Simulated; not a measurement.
Method: DFT PBE, scalar-relativistic, plane waves, PAW. All cells share a 420 eV cutoff and Γ-centred k meshes spaced at most about 0.3 Å⁻¹ (about 0.25 or finer for metals, 2π included). No spin polarisation in the final relaxations.

The zero of energy is the elements' standard structures at the same level (N₂ as a molecule); no fitted shifts are applied.

A relaxed structure of Zr2AlN3 has 11.04 Å³/atom, −1.41 eV/atom against the elements, no gap on its mesh:

Space group P-3m1 (No. 164). a = 3.135 Å, b = 3.135 Å, c = 7.781 Å, α = 90.00°, β = 90.00°, γ = 120.00°
| atom | site | symmetry | x | y | z |
| --- | --- | --- | --- | --- | --- |
| Zr | 2d | 3m. | 0.6667 | 0.3333 | 0.3320 |
| Al | 1a | -3m. | 0.0000 | 0.0000 | 0.0000 |
| N | 2d | 3m. | 0.3333 | 0.6667 | 0.1437 |
| N | 1b | -3m. | 0.0000 | 0.0000 | 0.5000 |

Problem. Sc takes the place of Zr on the same sites, and the cell is relaxed. What changes?

Solution. Sc2AlN3 has a = 3.102 Å, c = 7.544 Å: 10.48 Å³/atom, −1.595 eV/atom against the elements, a gap of 0.42 eV on its mesh. The volume per atom changes by -5.1 % and the formation energy by -0.19 eV/atom (from unrounded values). The gap opens. Covalent radii: Zr 1.75 Å, Sc 1.70 Å; electronegativities 1.33 and 1.36. The cell follows the size of the atom. Sc has 6 N at 2.22–2.23 Å, 3 Al at 3.04 Å and 9 Sc at 3.10–3.19 Å; Al is surrounded by 6 N at 2.12 Å and 6 Sc at 3.04 Å; N on a site of symmetry 3m is surrounded by 3 Al at 2.12 Å and 3 Sc at 2.22 Å; around N on a site of symmetry -3m lie 6 Sc at 2.23 Å.

```xyz
6
Lattice="3.1021 0.0000 0.0000 -1.5511 2.6865 0.0000 0.0000 0.0000 7.5443" Properties=species:S:1:pos:R:3 pbc="T T T"
Sc    1.5511    0.8955    6.2233
Sc    0.0000    1.7910    1.3210
Al    0.0000    0.0000    3.7721
N     0.0000    1.7910    4.9069
N     1.5511    0.8955    2.6374
N     0.0000    0.0000    0.0000
```

The two cells were relaxed from separate starts that ended on the same group and sites; neither need be the stable form of its compound. Kohn–Sham gaps at this level usually fall short of measured ones. Cells relaxed within their symmetry can be saddle points.

Cost: of two of the runs behind this (PBE cell relaxation; inputs of 6 atoms), the shorter needed 58 s of wall time and the longer 86 s, on one thread of AMD EPYC (Zen 3) or Intel Xeon at 2.5 GHz (Skylake/Cascade Lake). Launch command: `dft run input.yaml --threads 1 --pin off --max-ram 2560MiB --backend cpu --events-out ev --progress --plain --runs-dir out`. The hosts were shared, so the times are rough. The program was a development build.
